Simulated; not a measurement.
## Structures of Ta₂P: which is lowest?

Plane-wave DFT with scalar-relativistic PAW potentials, cutoff 420 eV, Γ-centred meshes chosen by cell and gap, Gaussian smearing with energies taken to zero width. Every cell was relaxed (cell and atoms) in a run of its own, within the symmetry of its start. Functional: PBE.

Relaxed structures (starts from databases or built by putting these elements on another compound's sites):
A. P4/mmm, 3 atoms in the computed cell, a = 4.128 Å, c = 3.133 Å; sites (symmetry × multiplicity) Ta mmm. × 2, P 4/mmm × 1; start: built
B. Fm-3m, 3 atoms in the computed cell, a = 5.941 Å; sites (symmetry × multiplicity) Ta -43m × 8, P m-3m × 4; start: built

**Question.** Rank them by energy. Could pressure change the order?

**Answer.**
| structure | group | E − E(lowest) (meV/atom) | V (Å³/atom) | gap on mesh (eV) |
| --- | --- | --- | --- | --- |
| B | Fm-3m | 0.0 | 17.47 | 0.00 |
| A | P4/mmm | 89 | 17.79 | 0.00 |

B is lowest, 89 meV/atom under A. The lowest is also the densest of these, so pressure wouldn't bring one of the others in at first order. Other structures may lie lower than all of these, and vibrations aren't counted.

Spin-orbit coupling is left out, which matters for the bands of heavy elements.

Timing: of two timed runs behind this (PBE cell relaxation; inputs of 3 atoms), the shorter took 14 s of wall time and the longer 62 s, on one thread of Arm Neoverse V1. Launch command: `dft run input.yaml --threads 1 --pin off --max-ram 2560MiB --backend cpu --events-out ev --progress --plain --runs-dir out`. The hosts were shared, so the times are rough. The program was a development build.
